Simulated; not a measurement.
This log comes from an electronic-structure code, run on BP in the 4H polytype structure. The cell was relaxed beforehand with r2SCAN.

The cell:
```xyz
8
Lattice="3.1985 0.0000 0.0000 -1.5993 2.7700 0.0000 0.0000 0.0000 10.5302" Properties=species:S:1:pos:R:3 pbc="T T T"
B     0.0000    0.0000    0.0082
B     0.0000    1.8467    2.6255
B     0.0000    0.0000    5.2733
B     1.5993    0.9233    7.8906
P     0.0000    0.0000    1.9682
P     0.0000    1.8467    4.6120
P     0.0000    0.0000    7.2333
P     1.5993    0.9233    9.8771
```

Main lines of the log:
```
Functional definition: r2SCAN
Crystal: 8 atoms, lattice volume = 93.297 Å³
Basis set: ecut = 500 eV, 2361 PW (Γ)
Bands: 24, of which v1, the nominal top of the filled ones, is band 16 counted from 1 (15 counted from 0)
Symmetry: 12 space group operations
k-points: 50 of 162 (irreducible under 2 space group operations, time reversal used)
SCF converged after 9 iterations
Free energy (F): -3666.721662 eV
Fermi energy:    9.401811 eV
--- Per-component energies (eV) ---
  E_band       = 76.763981
  E_kinetic    = 485.985870
  E_local      = -268.057319
  E_nonlocal   = 176.633234
  E_hartree    = 68.758793
  E_xc         = -364.420360
  E_vxc        = -432.573755
  E_paw        = -2623.329851
  E_vpaw       = -42.482994
  E_vtau       = 19.741355
  E_ewald      = -1141.854887
  E_core_change = -0.437137
--- Dielectric response (ions clamped): 3 representative field directions + reference, inside a basis on a mesh of 200 k-points ---
  ε∞ (high-frequency dielectric tensor):
        8.680173     0.000000     0.000000
        0.000000     8.680173     0.000000
        0.000000     0.000000     9.087168
  Born effective charges Z* (e; rows j = field, columns β = displacement):
    site 0:
        -0.44573    0.00000    0.00000
         0.00000   -0.44573    0.00000
         0.00000    0.00000   -0.52613
    site 1:
        -0.50310    0.00000    0.00000
         0.00000   -0.50310    0.00000
         0.00000    0.00000   -0.41455
    site 2:
        -0.44573    0.00000    0.00000
         0.00000   -0.44573    0.00000
         0.00000    0.00000   -0.52613
    site 3:
        -0.50310    0.00000    0.00000
         0.00000   -0.50310    0.00000
         0.00000    0.00000   -0.41455
    site 4:
         0.48645    0.00000    0.00000
         0.00000    0.48645    0.00000
         0.00000    0.00000    0.54579
    site 5:
         0.46239    0.00000    0.00000
         0.00000    0.46239    0.00000
         0.00000    0.00000    0.39489
    site 6:
         0.48645    0.00000    0.00000
         0.00000    0.48645    0.00000
         0.00000    0.00000    0.54579
    site 7:
         0.46239    0.00000    0.00000
         0.00000    0.46239    0.00000
         0.00000    0.00000    0.39489
  ε∞ is read to err by 4.1e-2, Z* by 8.9e-3 e
```

**Question.** Which of these blocks stood in the input: relax, gw, phonons, dielectric, magnetization (spin_orbit)?

**Answer.** dielectric. A response with clamped ions alone is the dielectric block.

**Question.** Which k mesh was typed?

**Answer.** 9×9×2, Γ-centred. Other answers can fit too; this one was computed.

**Question.** How were the bands filled?

**Answer.** Fixed occupations.

It took 66 s on 1 × NVIDIA H100 80GB HBM3 with 2 threads of AMD EPYC 7R13 Processor (Zen 3), with other jobs on the host, load about 4.3 per core; peak host memory 2.3 GiB.

All values are calculated for a non-magnetic cell, which may be hypothetical.

For a response run the program warns that the ground state's bands aren't all converged, so ε∞ carries an extra error.
